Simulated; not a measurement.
Ionic part of the dielectric constant of HoCl3, mode by mode

Theory: DFT PBE, scalar-relativistic, plane waves, PAW, and for the lanthanide a 4f-in-core norm-conserving potential. Settings: 690 eV plane-wave cutoff, Γ-centred 6×6×4 mesh, fixed occupations. No spin polarisation. Phonons by linear response, acoustic sum rule imposed.

Space group P-31m (No. 162), trigonal, a = 6.936 Å, c = 6.996 Å. Ho has 6 Cl at 2.64 Å; Cl has 2 Ho at 2.64 Å.

The cell was found from a structure generator's guess, not taken from experiment. No dispersion correction is applied, so modes and constants that involve weak contacts between layers, chains or molecules come out too soft.

The primitive cell has V = 291.48 Å³ and ε∞,yy = 2.654. Each polar mode adds Δε = (4.92064×10⁷/V)·S/ν² along y, with S its oscillator strength in e²/amu, ν in cm⁻¹ and V in Å³.

Q: From these modes, find each Δε and ε0,yy.
```json
{"ν (cm⁻¹)": "95.84", "S_yy (e²/amu)": "0.04675"}
{"ν (cm⁻¹)": "188.18", "S_yy (e²/amu)": "0.4367"}
{"ν (cm⁻¹)": "201.47", "S_yy (e²/amu)": "0.02917"}
```

A:
```tsv
ν (cm⁻¹)	Δε
95.84	0.86
188.18	2.08
201.47	0.12
```

The sum is 3.06, so ε0,yy = 5.71; the run's tensor has 5.72.

Q: Where do the longitudinal modes lie for a wave vector along y?

A: At 102.72, 200.53, 258.91 cm⁻¹. The Lyddane–Sachs–Teller product Π(ν_LO/ν_TO)² = 2.15 agrees with ε0/ε∞ = 2.15.

The lanthanide is trivalent by construction, without f bands, f moments or other valences.

Timing: the PBE phonon run behind this took 22 min of wall time on 3 threads of Intel Xeon at 2.5 GHz (Skylake/Cascade Lake), with a peak memory of 6.2 GiB. Command: `dft run input.yaml --threads 3 --pin off --max-ram 8448MiB --backend cpu --events-out ev --progress --plain --runs-dir out`. The host was shared with other jobs. The program was a development build.
